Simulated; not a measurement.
# Elastic constants of PtSeO: input and output

All numbers below come from DFT PBE, scalar-relativistic, plane waves, PAW.

It can be run as:
```bash
dft run input.yaml --threads 1 --pin off --backend cpu --events-out ev --progress --plain --runs-dir out  # memory cap (--max-ram) not shown
```

Input (bare energies are in eV):
```yaml
crystal:
  lattice:
    - [3.481874688, 0.0, 0.0]
    - [-1.740937344, 3.0153919326, 0.0]
    - [0.0, 0.0, 4.5861275333]
  atoms:
    - { symbol: Pt, position: [0.3333333333, 0.6666666667, 0.0238315122] }
    - { symbol: Se, position: [0.0, 0.0, 0.7359315372] }
    - { symbol: O, position: [0.6666666667, 0.3333333333, 0.2402369506] }
basis:
  ecutwfc: 420
kpoints:
  mp_grid: { grid: [12, 12, 8] }
hamiltonian:
  xc: pbe
scf:
  occupations: { method: fixed }
output:
  forces: true
  stress: true
  eigenvalues: true
  polarization: {}
elastic:
  mode: relaxed_ion
  stencil: two_point
```

From the output:
```
--- Elastic constants: 3 strain directions × 2 members + reference (group order 6) ---
  dense FFT box of the reference and of every strained cell: 24×24×32
  strains applied: 11, 33, 23; error gains: componentwise 1.00 (the most a stress slope's error grows in a printed constant), spectral 1.41 (1 for all six strains in a standard setting)
  reference relaxed by the batch: 2 steps; max|allowed force component| 5.62e-5 eV/Å at the deck's positions, 1.16e-5 at the last accepted step, 1.17e-5 by the solve of record
  largest displacement 6.2e-6 Å; the constants are those of the deck's cell at these positions:
  atoms:
    - { symbol: Pt, position: [0.33333333333333337, 0.6666666666666667, 0.023831617069609887] }
    - { symbol: Se, position: [1.216592463126447e-22, 6.386997071806758e-35, 0.7359327851384335] }
    - { symbol: O, position: [0.6666666666666667, 0.33333333333333337, 0.2402355977919566] }
  C = ∂σ_k/∂η_j (tension-positive GPa; Voigt order 11 22 33 23 13 12):
       188.626     59.732     23.613    -12.593     -0.000      0.000
        59.732    188.626     23.613     12.593      0.000     -0.000
        23.576     23.576     36.112     -0.000     -0.000      0.000
       -12.584     12.584     -0.000     20.119      0.000      0.000
         0.000      0.000      0.000     -0.000     20.119    -12.584
         0.000      0.000      0.000      0.000    -12.593     64.447
  reference stress σ⁰ (GPa):     -0.000     -0.000     -0.004     -0.000      0.000      0.000
  C* (energy form; C + prestress term) asymmetry max|C*_kj − C*_jk| = 4.131e-2 GPa — a small one proves nothing (zero by symmetry where the batch's group is 432, −43m or m−3m); a large one is finite-difference/SCF noise where every solve ...
  moduli (Voigt/Reuss/Hill, GPa): K = 69.69/34.73/52.21   G = 41.37/24.77/33.07   E = 81.91   ν = 0.239
  mechanically stable: yes (min eigenvalue of sym C = 16.79 GPa)
  e, the proper piezoelectric tensor (elastic.mode: relaxed_ion; C/m²; rows x y z; Voigt order 11 22 33 23 13 12):
      -0.00000   -0.00000   -0.00000    0.00000    0.80938    0.49885
       0.49885   -0.49885    0.00000    0.80938   -0.00000   -0.00000
       0.96496    0.96496    1.48361   -0.00000   -0.00000    0.00000
  ±, each entry's uncertainty from the finite density of the strings (C/m²), an estimate: the size of the correction for it that the entry includes:
       0.00000    0.00000    0.00000    0.00000    0.00877    0.00363
       0.00363    0.00363    0.00000    0.00877    0.00000    0.00000
       0.00096    0.00096    0.00587    0.00000    0.00000    0.00000
  the group's symmetry takes up to 7.9e-5 C/m² out of the measured responses: error of the strings' finite density and of the mesh across them, as far as it breaks the symmetry (raise kpoints.mp_grid and any string_points); the largest step ...
  strain η (Voigt 11):  stress-route row diagonal C_11 = 188.63 GPa, energy-path curvature d²(F+E_count+ΔE)/dδ²/Ω₀ = 188.93 GPa
         δ    σ_11 (GPa) F (eV) n_scf n_hpsi n_pw
    -2.000e-3      -0.3788      -18557.9121544       8  118594    956   relax 5 steps, max|allowed force component| 6.09e-6 eV/Å
     2.000e-3       0.3757      -18557.9121324       8  114774    960   relax 5 steps, max|allowed force component| 2.83e-6 eV/Å
  strain η (Voigt 33):  stress-route row diagonal C_33 = 36.11 GPa, energy-path curvature d²(F+E_count+ΔE)/dδ²/Ω₀ = 36.09 GPa
         δ    σ_33 (GPa) F (eV) n_scf n_hpsi n_pw
    -2.000e-3      -0.0776      -18557.9122456       8   49269    956   relax 5 steps, max|allowed force component| 9.77e-8 eV/Å
     2.000e-3       0.0668      -18557.9122268       8   47437    960   relax 5 steps, max|allowed force component| 2.06e-7 eV/Å
  strain η (Voigt 23):  stress-route row diagonal C_44 = 20.12 GPa, energy-path curvature d²(F+E_count+ΔE)/dδ²/Ω₀ = 20.24 GPa
         δ    σ_23 (GPa) F (eV) n_scf n_hpsi n_pw
    -2.000e-3      -0.0404      -18557.9122469       8  118491    958   relax 4 steps, max|allowed force component| 4.53e-5 eV/Å
     2.000e-3       0.0401      -18557.9122466       8  118479    958   relax 4 steps, max|allowed force component| 4.74e-5 eV/Å
--- Formal polarisation (Berry phase): one branch of a lattice of values; only differences between neighbouring runs are physical ---
  axis mesh electronic ionic p = total spread (rad) least overlap resolved gap  δp at fixed H ≤   (phases in cycles; p mod 2; gap in eV; gap and δp judge the states as solved, not the mesh's step, its ...
  b1    12×12×8        -0.00000000    10.00000000    10.00000000      0.429843         0.8696        1.0636           6.2e-6
  b2    12×12×8        -0.00000000    14.00000000    14.00000000      0.429843         0.8696        1.0636           6.2e-6
  b3    12×12×8         0.11891169    13.64530726    13.76421895      0.359125         0.9048        1.0636           3.9e-6
  quantum along a1:   0.14462391 e/Å² =   231.713050 µC/cm²
  quantum along a2:   0.14462391 e/Å² =   231.713050 µC/cm²
  quantum along a3:   0.19049040 e/Å² =   305.199265 µC/cm²
  P = (  0.21693587,   0.87673586,   1.31097578) e/Å² = (  347.569575,  1404.685712,  2100.414756) µC/cm²  (mod the quanta)
```

The cell was built by swapping an element in a database structure (itself possibly hypothetical) and relaxing; it need not be the stable form of this composition. The crystal is built of layers and no dispersion correction was added, so the binding between them is poorly described, and with it their spacing and whatever depends on it. Spin–orbit coupling is left out, which matters for heavy elements.

The PBE elastic-constant run behind this (3 atoms in its input) needed 12 min (wall time) on one thread (processor not recorded). The program was a development build.
